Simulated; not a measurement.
**AcSi3 in the AuCu3-type structure**

The computed numbers are results of PBEsol, scalar-relativistic (no spin polarisation) in a plane-wave PAW code at 600 eV, Γ-centred 8×8×8 mesh, 0.05 eV Gaussian smearing; PAW files: the program's generated set soft_2.

```
Ac Si
1.0
     4.38388    0.00000    0.00000
     0.00000    4.38388    0.00000
     0.00000    0.00000    4.38388
Ac Si
1 3
Cartesian
  0.0000 0.0000 0.0000
  0.0000 2.1919 2.1919
  2.1919 2.1919 0.0000
  2.1919 0.0000 2.1919
```

The start was a prototype's sites filled with these elements, not a measured cell.

The cell is relaxed to zero pressure at this level.

The cell has space group Pm-3m (read at 0.01 Å). In it the stress is -0.03, -0.03, -0.03, 0.00, 0.00, 0.00 GPa and the largest force component 0.000 eV/Å. Each change below starts from this cell, without further relaxation. Stress is in GPa, positive in compression, in the order xx, yy, zz, yz, xz, xy; energies are counted from the cell above and are free energies with the smearing's entropy, which match forces and stress in a metal.

**Question.** What happens when atom 3 (Si) is moved by 0.12 Å along z?

**Answer.** The energy changes by -16.2 meV per cell, and the force on it along the shift is 0.272 eV/Å (−F/u = -2.27 eV/Å²). Stress: -0.08, -0.08, 0.24, 0.00, 0.00, 0.00.
```
atom  Fx (eV/Å)     Fy      Fz
 Ac1      0.000  0.000  -0.072
 Si2      0.000  0.000  -0.100
 Si3      0.000  0.000   0.272
 Si4      0.000  0.000  -0.100
```

**Question.** What stress follows from an engineering strain of 1 % in xz, atoms carried along?

**Answer.** -0.03, -0.03, -0.03, 0.00, -0.56, 0.00 GPa; the energy changes by 1.5 meV per cell.
The change of the stress over the strain gives a clamped-atom stiffness of about 56 GPa for this component.
In a harmonic crystal the energy would rise by V(½Cε² − σ₀ε), with σ₀ the stress of the unstrained cell, = 1.5 meV, which matches.

For elements this heavy, spin–orbit coupling would shift levels and gaps; it isn't included here. The cell is a metal with an odd number of electrons, and spin polarisation wasn't tried. A displaced or strained copy of the relaxed cell lay 4.1 meV/atom lower, so the structure isn't a true minimum at this level, unless the mesh, which matters in a metal, makes it so.

Timing: 3 timed runs behind this (PBEsol single point; inputs of 4 atoms) took 4.2 to 11 s of wall time each, on 4 threads of AMD EPYC 7R43 (Zen 3). Launch command: `dft run input.yaml --threads 4 --pin off --max-ram 4096MiB --backend cpu --events-out ev --progress --plain --runs-dir out`. The hosts were shared, so the times are rough. The program was a development build.
